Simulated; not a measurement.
Migration: Cu started in the widest void in zincblende BAs, 65 atoms, charge +1

Theory: DFT, PBEsol, PAW, plane waves.

Command:

```sh
dft run in.yaml --threads 8 --pin off --max-ram 118750MiB --runs-dir r --events-out ev --progress --plain --backend cuda --devices 0, --max-vram 170GiB
```

The input less its lattice and atoms:

```yaml
crystal:
  symmetry: { detect: false }
kpoints:
  mp_grid: { grid: [1, 1, 1], shift: [0.25, 0.25, 0.25] }
hamiltonian:
  xc: pbesol
total_charge: 1
scf:
  occupations: { method: fermi_dirac, width: 0.01 }
neb:
  images: 5
  f_tol: 0.06
  max_iterations: 90
  relax_end_points: true
```

First end, relaxed:

```xyz
65
Lattice="9.5358 0.0000 0.0000 0.0000 9.5358 0.0000 0.0000 0.0000 9.5358" Properties=species:S:1:pos:R:3 pbc="T T T"
B     9.5335    9.5331    9.5317
B     9.5262    9.5258    4.7525
B     0.0013    4.7657    9.5312
B     9.5337    4.7649    4.7630
B     4.7662    0.0008    9.5311
B     4.7652    9.5329    4.7630
B     4.7726    4.7724    0.0309
B     4.7567    4.7558    4.7394
B     2.3827    2.3823    9.5301
B     2.2881    2.2877    4.6681
B     2.3247    7.2069    0.0515
B     2.3828    7.1487    4.7636
B     7.2066    2.3250    0.0507
B     7.1493    2.3823    4.7636
B     7.1536    7.1531    9.5342
B     7.2089    7.2085    4.7033
B     2.3724    9.5254    2.3707
B     2.3821    9.5330    7.1456
B     2.3821    4.7650    2.3786
B     2.3587    4.7549    7.1371
B     7.1513    9.5337    2.3777
B     7.1505    0.0010    7.1466
B     7.1506    4.7657    2.3821
B     7.1849    4.7733    7.1530
B     9.5257    2.3721    2.3705
B     9.5336    2.3816    7.1457
B     9.5341    7.1510    2.3778
B     0.0014    7.1500    7.1465
B     4.7654    2.3815    2.3785
B     4.7553    2.3579    7.1368
B     4.7660    7.1500    2.3821
B     4.7738    7.1840    7.1533
As    1.1913    1.1909    1.1843
As    1.1649    1.1644    5.9564
As    1.1790    5.9574    1.2035
As    1.1906    5.9626    5.9528
As    5.9578    1.1787    1.2033
As    5.9631    1.1898    5.9526
As    5.9701    5.9696    1.2002
As    6.0564    6.0552    5.8890
As    3.5727    3.5722    1.1929
As    3.4456    3.4443    5.8275
As    3.5804    8.3555    1.2007
As    3.5731    8.3464    5.9539
As    8.3557    3.5800    1.2005
As    8.3474    3.5726    5.9536
As    8.3458    8.3454    1.1904
As    8.3565    8.3561    5.9608
As    3.5763    1.1640    3.5453
As    3.5715    1.1894    8.3442
As    3.5719    5.9627    3.5711
As    3.5106    6.0519    8.4350
As    8.3394    1.1912    3.5718
As    8.3590    1.1784    8.3381
As    8.3599    5.9573    3.5586
As    8.3551    5.9696    8.3506
As    1.1645    3.5759    3.5452
As    1.1899    3.5711    8.3442
As    1.1917    8.3389    3.5720
As    1.1786    8.3587    8.3380
As    5.9634    3.5712    3.5709
As    6.0514    3.5110    8.4334
As    5.9577    8.3594    3.5585
As    5.9701    8.3545    8.3506
Cu    4.7140    4.7172    7.0877
```

The last end differs by the jump below and was relaxed too.

Atom 65 (Cu) jumps. The converged band:

```
image  path length (Å)  energy (eV)  x of the mover (Å)  y (Å)  z (Å)
    0             0.00        0.000               4.714  4.717  7.088
    1             0.36        0.065               4.865  4.866  7.244
    2             0.71        0.127               5.050  5.050  7.429
    3             1.13       -0.040               5.286  5.286  7.665
    4             1.55       -0.491               5.523  5.523  7.903
    5             1.97       -0.930               5.754  5.754  8.134
    6             2.40       -1.134               5.968  5.968  8.348
```

Highest image (2):

```
B As Cu
1.0
     9.53576    0.00000    0.00000
     0.00000    9.53576    0.00000
     0.00000    0.00000    9.53576
B As Cu
32 32 1
Direct
  0.99946 0.99943 0.00030
  0.00138 0.00134 0.49928
  0.99973 0.50010 0.99930
  0.99913 0.49948 0.49879
  0.50015 0.99969 0.99930
  0.49952 0.99909 0.49879
  0.49773 0.49769 0.00329
  0.50054 0.50048 0.49421
  0.24886 0.24882 0.99879
  0.24964 0.24960 0.49925
  0.24265 0.75909 0.00874
  0.24887 0.74912 0.49850
  0.75911 0.24263 0.00873
  0.74916 0.24883 0.49850
  0.74883 0.74879 0.99845
  0.75915 0.75911 0.49223
  0.24966 0.00133 0.25099
  0.24916 0.99909 0.74915
  0.24916 0.49949 0.24876
  0.24458 0.50047 0.75015
  0.75068 0.99944 0.24907
  0.74967 0.99969 0.74977
  0.74967 0.50010 0.24936
  0.75366 0.49772 0.74735
  0.00137 0.24962 0.25099
  0.99913 0.24910 0.74915
  0.99948 0.75064 0.24908
  0.99974 0.74963 0.74977
  0.49953 0.24910 0.24876
  0.50052 0.24454 0.75015
  0.50015 0.74963 0.24936
  0.49776 0.75362 0.74737
  0.12485 0.12480 0.12509
  0.12568 0.12563 0.62511
  0.12282 0.62534 0.12661
  0.12305 0.62520 0.62330
  0.62538 0.12278 0.12660
  0.62526 0.12300 0.62330
  0.62453 0.62449 0.12432
  0.63409 0.63400 0.60488
  0.37317 0.37313 0.12470
  0.37525 0.37520 0.62489
  0.37600 0.87808 0.12775
  0.37318 0.87500 0.62282
  0.87813 0.37595 0.12775
  0.87505 0.37314 0.62281
  0.87425 0.87420 0.12387
  0.87814 0.87809 0.62561
  0.37550 0.12563 0.37530
  0.37366 0.12300 0.87487
  0.37367 0.62520 0.37267
  0.35532 0.63394 0.88369
  0.87546 0.12481 0.37447
  0.87698 0.12278 0.87500
  0.87700 0.62534 0.37242
  0.87470 0.62449 0.87416
  0.12567 0.37546 0.37530
  0.12304 0.37361 0.87487
  0.12486 0.87542 0.37447
  0.12281 0.87695 0.87500
  0.62526 0.37361 0.37267
  0.63397 0.35530 0.88366
  0.62538 0.87697 0.37242
  0.62454 0.87465 0.87416
  0.52953 0.52954 0.77905
```

What are the barriers forward and back?

0.127 eV forward and 1.262 eV back, at the single k point (¼, ¼, ¼) without its symmetry partners and without charge corrections. The two differ because the ends are different sites or relaxed into different distortions; from the lower end the barrier is the larger one. The one k point singles out an axis, so the ends can be distorted along it and jumps that symmetry makes equal can differ. The highest image climbed; that it is a first-order saddle isn't proved.

Time: 21 s of wall time on one NVIDIA GB200 with 8 processor threads, on a host shared with other runs; peak host memory 2.5 GiB.
